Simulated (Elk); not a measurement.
## A metal with nuclear charge 48.82 (Cd–In)

The nuclei carry fractional charges, and the cell as many electrons: an alchemical model of alloying.

Elk 11.2.3 (with local patches), all-electron APW+lo, PBEsol, scalar-relativistic bands, R·Kmax = 7.5, lmax = 8, energies extrapolated to zero smearing, Fermi–Dirac smearing of 0.054 eV, spheres of 2.60 bohr, meshes bcc 14×14×14, fcc 14×14×14, hcp 13×13×7; all structures at 28.06 Å³/atom, hcp at c/a = 1.62. For eight real non-magnetic metals such differences agreed with a second LAPW code within 2 meV/atom on the same meshes, but the meshes themselves leave up to 10 meV/atom. N(EF) comes from the interpolated density of states. The volume was set, not relaxed.

Task: Which structure is lowest at this volume?

Result: fcc, 7 meV/atom below hcp, too close to call on these meshes:

```
structure  E − E(bcc, no spin) (meV/atom)  N(EF), interpolated DOS (states/eV/atom)
      bcc                             0.0                                      0.46
      fcc                           -12.6                                      0.54
      hcp                            -5.2                                      0.45
```

Timing: 3 timed runs behind this took 21 to 49 s of wall time each, on one thread of Arm Neoverse N1. Launch command: `OMP_NUM_THREADS=1 elk`. The hosts were shared with other jobs, which can slow a run.
